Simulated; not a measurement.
**AlIn3N4: the band gap up the ladder of functionals**

One table from this session's results is given with a row withheld; the runs are named, their logs left out.

Code: an electronic-structure code. PAW datasets, plane waves. Simulation only: spin-unpolarised, and no claim that this is the phase found in nature.

## The system as given

The cell was relaxed beforehand with r2SCAN.

The symmetry is Cm (No. 8, monoclinic); conventional cell a = 12.596 Å, b = 3.422 Å, c = 5.952 Å, β = 117.9°, 14.18 Å³ an atom. Near Al stand 4 N at 1.91–1.99 Å; near In stand 4 N at 2.11–2.18 Å; near N stand 1 Al at 1.91 Å and 3 In at 2.14–2.16 Å; near N stand 1 Al at 1.92 Å and 3 In at 2.16–2.18 Å; near In stand 4 N at 2.12–2.22 Å.

As a file:

```xyz
8
Lattice="6.3290 -1.7108 -0.0310 6.3290 1.7108 -0.0310 -2.8042 0.0000 5.2505" Properties=species:S:1:pos:R:3 pbc="T T T"
Al   11.7059    0.0000    1.7100
In    0.6583    0.0000    4.8418
N    10.0109    0.0000    0.8288
N    -1.1817    0.0000    3.6762
In    4.0188    0.0000    4.3248
In    8.2675    0.0000    2.1014
N     2.1406    0.0000    3.3471
N     6.2583    0.0000    1.2209
```

Set-up of the first run:

Input file input.yaml:

```yaml
crystal:
  lattice:
    - [6.3289830878, -1.7108123564, -0.0309939732]
    - [6.3289830878, 1.7108123564, -0.0309939732]
    - [-2.8042047051, 0.0, 5.2504667116]
  atoms:
    - { symbol: Al, position: [0.9995459833, 0.9995459833, 0.3374793055] }
    - { symbol: In, position: [0.256973794, 0.256973794, 0.9252009063] }
    - { symbol: "N", position: [0.8280121538, 0.8280121538, 0.1676357748] }
    - { symbol: "N", position: [0.0619153004, 0.0619153004, 0.7009015521] }
    - { symbol: In, position: [0.5012814816, 0.5012814816, 0.8296162693] }
    - { symbol: In, position: [0.7437590885, 0.7437590885, 0.4090125942] }
    - { symbol: "N", position: [0.3111495754, 0.3111495754, 0.6411518353] }
    - { symbol: "N", position: [0.547362623, 0.547362623, 0.2390017626] }
kpoints:
  mp_grid: { grid: [8, 8, 6] }
  band_path:
    path:
      - [[0.0, 0.0, 0.0], [0.2736014576566, -0.2736014576566, 1.073515216087e-17]]
      - [[0.7263985423434, 0.2736014576566, -3.286080579264e-17], [0.5, 0.5, -6.820030225334e-17], [0.0, 0.0, 0.0], [1.255040015048e-16, 4.466320563907e-18, 0.5], [0.2497401917044, -0.2497401917044, 0.5]]
      - [[-0.2497401917044, -0.7502598082956, 0.5], [-0.5, -0.5, 0.5], [0.0, 0.0, 0.0]]
      - [[8.130814987983e-17, -0.5, 0.5], [0.0, 0.0, 0.0], [0.5, -3.242893119357e-17, -1.643040289632e-17]]
    npoints: 10
hamiltonian:
  xc: pbe
scf:
  occupations: { method: fermi_dirac, width: 0.02 }
  n_extra_bands: 6
output:
  forces: true
  stress: true
  eigenvalues: true
```

Command:

```bash
dft run input.yaml --threads 4 --pin off --max-ram 6451MiB --backend cpu --events-out ev --progress --plain --runs-dir out
```

Steps of the session up to this table: PBE bands along the symmetry lines; r2SCAN; HSE06 at the same geometry; PBE+SOC at the same geometry; PBE0.

One of the session's tables, all rows but one given; the rest of the session is left out.

```
  level  gap (eV)
    PBE      0.41
 r2SCAN         ?
  HSE06      1.43
PBE+SOC      0.41
   PBE0      2.09
```

**Question.** Estimate the row for r2SCAN.

As computed: gap (eV): 0.73. In the column «gap (eV)» it lies between PBE+SOC (0.41) and HSE06 (1.43).

Meshes: PBE 8×8×6, r2SCAN 8×8×6, HSE06 4×4×4, PBE+SOC 8×8×6, PBE0 4×4×4

The gap runs from 0.41 eV (PBE) to 2.09 eV (PBE0). PBE reaches 29 % of the HSE06 value, and r2SCAN 51 %. PBE0 lies 0.66 eV above HSE06, which differs from it by screening the long-range exchange.

Caveats from the session: Warnings in the runs' records: stress scf threshold loose, stress exchange threshold loose.

Time and hardware: 5 timed runs behind this (inputs of 8 atoms) took 18 s to 2.9 min of wall time each (median 2.3 min), on 4 threads of Arm Neoverse V1. Of these: PBE band structure, 18 s; r2SCAN single point, 33 s; HSE06 single point, 2.6 min; PBE0 single point, 2.9 min. Each time covers all that its run computed. The hosts were shared with other jobs. The program was a development build.
